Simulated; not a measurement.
Level of theory: DFT PBE, scalar-relativistic, plane waves, PAW. Settings: cutoff 420 eV, Γ-centred meshes spaced at most about 0.3 Å⁻¹ (2π included), Gaussian smearing. No spin polarisation.

These are static total energies at zero pressure.

Compare these two cells of Cd2HgS3, each relaxed at this level.

A. Space group P6_3mc (No. 186), hexagonal, a = 4.213 Å, c = 20.566 Å. Around Cd on its first site lie 4 S at 2.57 Å; Cd on its second site has 4 S at 2.57–2.58 Å; Hg has 4 S at 2.59–2.60 Å; around S on its first site lie 4 Cd at 2.57 Å; around S on its second site lie 3 Cd at 2.57 Å and 1 Hg at 2.60 Å; 1 more site not described.

B. Space group P3m1 (No. 156), trigonal, a = 4.211 Å, c = 20.567 Å. Cd on its first site is surrounded by 4 S at 2.57–2.58 Å; Cd on its second site is surrounded by 4 S at 2.57 Å; Cd on its third site has 4 S at 2.57 Å; around Hg on its first site lie 4 S at 2.58–2.60 Å; S on its first site has 4 Cd at 2.57–2.58 Å; 7 more sites not described.

Question: Which placement of the atoms is lower in energy, and by how much?

Answer: They are level within the accuracy (under 1 meV/atom apart). The two share one framework of sites and differ in which element sits where. A has Cd and Hg ordered on wurtzite sites, space group P6_3mc (No. 186), 26.3 Å³/atom and a gap of 0.42 eV on its mesh; B has Cd and Hg ordered on wurtzite sites, space group P3m1 (No. 156), 26.3 Å³/atom and a gap of 0.32 eV. Counting S atoms around Cd and Hg (those within 1.25 times the shortest such distance or 1.15 times the sum of covalent radii, 1.27 where that leaves under three), A and B both have Cd 4, Hg 4. Both come from invented guesses.

These runs have no spin–orbit coupling, which can matter for Hg. Kohn–Sham gaps at this level usually fall short of measured ones. The missing spin–orbit coupling can work the other way here. Cells relaxed within their symmetry can be saddle points.
